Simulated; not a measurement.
# GdCu2Si2 (ThCr2Si2 type): a single-point run

Aim: a sound single-point run of GdCu2Si2 (ThCr2Si2 type). The structure is shown as the input types it.

Program: an electronic-structure code. Level of theory: DFT PBE, scalar-relativistic, plane waves, PAW. These are calculated values, not measurements.

1 further run of the same task is left out (it didn't finish).

### Step 1. The system as given

The structure is tetragonal, space group I4/mmm (No. 139). Conventional cell: a = 4.012 Å, b = 4.012 Å, c = 9.971 Å, α = 90.00°, β = 90.00°, γ = 90.00°. Gd (site symmetry 4/mmm) is surrounded by 8 Si at 3.07 Å and 8 Cu at 3.20 Å. Cu (site symmetry -4m2) is surrounded by 4 Si at 2.40 Å. Si (site symmetry 4mm) is surrounded by 1 Si at 2.37 Å and 4 Cu at 2.40 Å and 4 Gd at 3.07 Å.

Structure file:

```cif
data_structure
_symmetry_space_group_name_H-M 'I4/mmm'
_symmetry_Int_Tables_number 139
_cell_length_a 4.0117
_cell_length_b 4.0117
_cell_length_c 9.9708
_cell_angle_alpha 90.000
_cell_angle_beta 90.000
_cell_angle_gamma 90.000
_cell_volume 160.47
loop_
_atom_site_label
_atom_site_type_symbol
_atom_site_symmetry_multiplicity
_atom_site_Wyckoff_symbol
_atom_site_fract_x
_atom_site_fract_y
_atom_site_fract_z
_atom_site_occupancy
Gd1 Gd 2 a 0.00000 0.00000 0.00000 1
Cu1 Cu 4 d 0.00000 0.50000 0.25000 1
Si1 Si 4 e 0.00000 0.00000 0.38135 1
```

### Step 2. Running it

Input file input.yaml:

```yaml
crystal:
  lattice:
    - [-2.0058560422, 2.0058560422, 4.985391458]
    - [2.0058560422, -2.0058560422, 4.985391458]
    - [2.0058560422, 2.0058560422, -4.985391458]
  atoms:
    - { symbol: Gd, position: [0.0, 0.0, 0.0], spin: 7.0 }
    - { symbol: Cu, position: [0.75, 0.25, 0.5] }
    - { symbol: Cu, position: [0.25, 0.75, 0.5] }
    - { symbol: Si, position: [0.3813460907, 0.3813460907, 0.0] }
    - { symbol: Si, position: [0.6186539093, 0.6186539093, 0.0] }
basis:
  ecutwfc: 420
  ecutrho_ratio: 4
kpoints:
  mp_grid: { grid: [1, 1, 1] }
hamiltonian:
  xc: pbe
scf:
  occupations: { method: gaussian, width: 0.05 }
  max_iter: 100
output:
  forces: true
  stress: true
magnetization:
  spin_polarized: true
```

Launch:

```console
dft run input.yaml --threads 4 --pin off --max-ram 8192MiB --backend cpu --events-out ev --progress --plain --runs-dir out
```

What happens when this is run?

This run ends as converged, with warnings (stability check not made). Convergence says nothing about whether the input makes sense.

In the input, kpoints.mp_grid.grid is [1, 1, 1]. Band dispersion is ignored when only one k-point is used.

To check: set kpoints.mp_grid.grid to [10, 10, 10].

Time and hardware: one of the runs behind this (5 atoms in its input, 3 SCF iterations), took 2.4 min on 4 threads of AMD EPYC (Zen 3), with a peak memory of 1.6 GiB. The host was shared, and the program was a development build.
